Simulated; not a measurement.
This trial cell of MgZn₂O₃ was written down by chemical analogy (P3m1, No. 156). Its size is a guess.

```
CELL_PARAMETERS angstrom
3.26000 0.00000 0.00000
-1.63000 2.82324 0.00000
0.00000 0.00000 7.80000
ATOMIC_POSITIONS crystal
Mg 0.00000 0.00000 0.00000
Zn 0.66667 0.33333 0.66667
Zn 0.33333 0.66667 0.33333
O 0.66667 0.33333 0.91667
O 0.33333 0.66667 0.58333
O 0.00000 0.00000 0.25000
```

Method: DFT PBE, scalar-relativistic, plane waves, PAW. Cutoff 420 eV, Gaussian smearing, Γ-centred meshes. Cell and atoms relax first on a coarse mesh, the cell is then made exact in the group found at 0.06 to 0.08 Å, and last on a converged mesh; the steps can't lower the symmetry of their start. No spin polarisation.

A guess keeps its type if space group and coordination stay and the shape of the cell changes little (axis ratios within about 15 %, angles within 6°); the volume may change.

Question: Will the relaxed cell still be of the starting type?

Answer: It keeps its type. The symmetry stays P3m1 (No. 156). The volume per atom grows by 2.6 %, from 12.0 to 12.3 Å³. The shortest distance goes from 1.95 Å (Mg–O and Zn–O) to 1.99 Å (Mg–O). The ratio c/a of the conventional cell changes by a factor of 1.02. Counting neighbours within 15 % of an atom's shortest distance, the start has Mg 4, O 4, Zn 4 and the end Mg 4, O 4, Zn 4.

Energies over the elements count from the elements' standard structures at the same level (O₂ as a molecule), with no fitted energy shifts.

Question: At what energy does it end?

Answer: −1.813 eV/atom.

The last run used a 12×12×4 mesh (in the run's order of axes) for its 6-atom cell and Gaussian smearing of 0.02 eV. Symmetry constrained the relaxation, so the result can be a saddle point. Another cell of the same search, in Cmc2_1, lies 15 meV/atom lower, so this cell isn't the stable form at this level.

Cost: 3 of the runs behind this (PBE cell relaxation; inputs of 6 to 12 atoms) needed 9.9 s to 4.8 min of wall time each, on one thread of Intel Xeon Platinum 8259CL (Skylake/Cascade Lake). Launch command: `dft run input.yaml --threads 1 --pin off --max-ram 2560MiB --backend cpu --events-out ev --progress --plain --runs-dir out`. The hosts were shared with other jobs. The program was a development build.
